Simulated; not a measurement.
The calculation used DFT PBE, scalar-relativistic, plane waves, PAW. All cells share a 420 eV cutoff and Γ-centred k meshes spaced at most about 0.3 Å⁻¹ (about 0.25 or finer for metals, 2π included). No spin polarisation.

These are static total energies at zero pressure.

Task: Order these relaxed structures of Mg₃BeS by energy, lowest first, with the energy over the lowest of them.
A.

Space group P-31m (No. 162). a = 7.310 Å, b = 7.310 Å, c = 4.190 Å, α = 90.00°, β = 90.00°, γ = 120.00°
```json
{"atom": "Mg", "site": "6k", "symmetry": "..m", "x": "0.0000", "y": "0.6649", "z": "0.7525"}
{"atom": "Be", "site": "2e", "symmetry": "3.m", "x": "0.0000", "y": "0.0000", "z": "0.2552"}
{"atom": "S", "site": "2d", "symmetry": "3.2", "x": "0.6667", "y": "0.3333", "z": "0.5000"}
```

B.

Space group R3:H (No. 146). a = 6.266 Å, b = 6.266 Å, c = 9.719 Å, α = 90.00°, β = 90.00°, γ = 120.00°
```tsv
atom	site	symmetry	x	y	z
Mg	9b	1	0.3768	0.0188	0.1185
Be	3a	3.	0.3333	0.6667	0.2702
S	3a	3.	0.3333	0.6667	0.6765
```

C.

Space group P4mm (No. 99). a = 4.191 Å, b = 4.191 Å, c = 8.472 Å, α = 90.00°, β = 90.00°, γ = 90.00°
```
atom  site  symmetry       x       y       z
  Mg    2c      2mm. 0.5000  0.0000  0.8919
  Mg    1b       4mm  0.5000  0.5000  0.6140
  Be    1b       4mm  0.5000  0.5000  0.3218
   S    1b       4mm  0.5000  0.5000  0.0926
```

D.

Space group P4mm (No. 99). a = 4.829 Å, b = 4.829 Å, c = 4.984 Å, α = 90.00°, β = 90.00°, γ = 90.00°
```json
{"atom": "Mg", "site": "2c", "symmetry": "2mm.", "x": "0.0000", "y": "0.5000", "z": "0.4864"}
{"atom": "Mg", "site": "1b", "symmetry": "4mm", "x": "0.5000", "y": "0.5000", "z": "0.0455"}
{"atom": "Be", "site": "1b", "symmetry": "4mm", "x": "0.5000", "y": "0.5000", "z": "0.5603"}
{"atom": "S", "site": "1a", "symmetry": "4mm", "x": "0.0000", "y": "0.0000", "z": "0.2633"}
```

Result: A (0 meV/atom), B (146 meV/atom), D (248 meV/atom), C (333 meV/atom). Counting Be or Mg atoms around S (for each partner element, those within 1.25 times its shortest distance or 1.15 times the sum of covalent radii, where it is the nearest in units of that sum or under 1.3; a plus sign parts groups by distance over the sum of covalent radii): A has S 6; B has S 3+3; D has S 4; C has S 1+4. All come from invented guesses.

Cells relaxed within their symmetry can be saddle points. Some candidate types were left out of the draw beforehand, so a known form may be missing.
